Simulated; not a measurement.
# LaGe₂: computed properties

Level of theory: DFT PBE, scalar-relativistic, plane waves, PAW.

Plane waves to 420 eV, a k mesh through Γ of 12×12×12 on the computed 3-atom cell and Gaussian smearing (0.10 eV); no spin polarisation.

The structure is relaxed at this level of theory with its symmetry kept, and needn't be the ground state of this composition.

Space group Immm (No. 71), orthorhombic, a = 4.701 Å, b = 5.904 Å, c = 6.436 Å. Around La lie 8 Ge at 3.11–3.18 Å; Ge has 1 Ge at 2.37 Å and 4 La at 3.11–3.18 Å.

| Property | Result |
| --- | --- |
| Volume per atom | 29.77 Å³ |
| Formation energy from the elements' standard states (uncorrected) | -0.266 eV/atom |
| Kohn–Sham band gap | none (metal) |
| Density of states at the Fermi level | 2.2 states/eV per cell |
| Orbital (Löwdin) character within 0.5 eV of the Fermi level | Ge 4p 58 %, La 5d 26 %, La 4f 10 % |
| Bader charge by site (e) | La (1 in the cell) 1.40, Ge (2 in the cell) -0.70 |

Spin-orbit coupling is left out, which matters for the bands of heavy elements.

The cell was found from a structure generator's guess, not taken from experiment. Löwdin shares on free-atom orbitals overweight diffuse shells.

Wall-clock times with 3 atoms in the input, where recorded: PBE single point, 3.3 min; PBE cell relaxation, 4.5 min. They ran on one thread of Arm Neoverse N1. Each time covers all that its run computed. The hosts were shared with other jobs. The program was a development build.
